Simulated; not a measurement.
## BaTiO3 at a changed volume: ¹³⁷Ba nuclear quadrupole resonance

Cell: a COD entry, relaxed with PBE at fixed cell and then changed (volume scaled by 0.94, ions relaxed).

```cif
data_structure
_symmetry_space_group_name_H-M 'P 1'
_symmetry_Int_Tables_number 1
_cell_length_a 3.9224
_cell_length_b 3.9224
_cell_length_c 3.9224
_cell_angle_alpha 89.852
_cell_angle_beta 89.852
_cell_angle_gamma 89.852
_cell_volume 60.34
loop_
_atom_site_label
_atom_site_type_symbol
_atom_site_fract_x
_atom_site_fract_y
_atom_site_fract_z
_atom_site_occupancy
Ba1 Ba 0.00255 0.00255 0.00255 1
Ti2 Ti 0.49864 0.49864 0.49864 1
O3 O 0.50643 0.50643 0.00725 1
O4 O 0.00725 0.50643 0.50643 1
O5 O 0.50643 0.00725 0.50643 1
```

Sites (sets of like atoms) are named by element and the number of their first atom in this list.

Method: Kohn–Sham DFT, PBE, plane waves and PAW, scalar-relativistic, 420 eV cutoff, Γ-centred 8×8×8 k-points, Fermi–Dirac smearing 0.02 eV.

¹³⁷Ba: I = 3/2, Q = 236.0 mb (year-2017 value). Static lattice, zero field.

(1) At which frequencies do the ¹³⁷Ba NQR lines lie?

(2) And for 135Ba (I = 3/2, Q = 153.0 mb) on Ba?

Results:

(1) For I = 3/2 there is one line, ν = (|C_Q|/2)(1 + η²/3)^½.

```tsv
site	atoms	V_zz (10²¹ V/m²)	C_Q (MHz)	η	line frequencies (MHz)
Ba	1	0.35	1.98	0.00	0.989
```

(2) C_Q scales with Q to 1.28 MHz, with lines at 0.641 MHz.

An axis of threefold or higher order runs through Ba, so V_zz lies along it and η is zero.

Without spin–orbit coupling (the program notes it for Ba) the gradients can shift by some per cent, and by up to a factor of two, as the program warns. At this changed cell the PBE pressure is 14 GPa.

The run behind this (5 atoms in its input) took 42 s (wall time) on one thread of Intel Xeon Platinum 8488C (Sapphire Rapids), with a peak memory of 0.54 GiB. Command: `dft run input.yaml --threads 1 --pin off --max-ram 3072MiB --backend cpu --events-out ev --progress --plain --runs-dir out`. The host was shared with other jobs. The program was a development build.
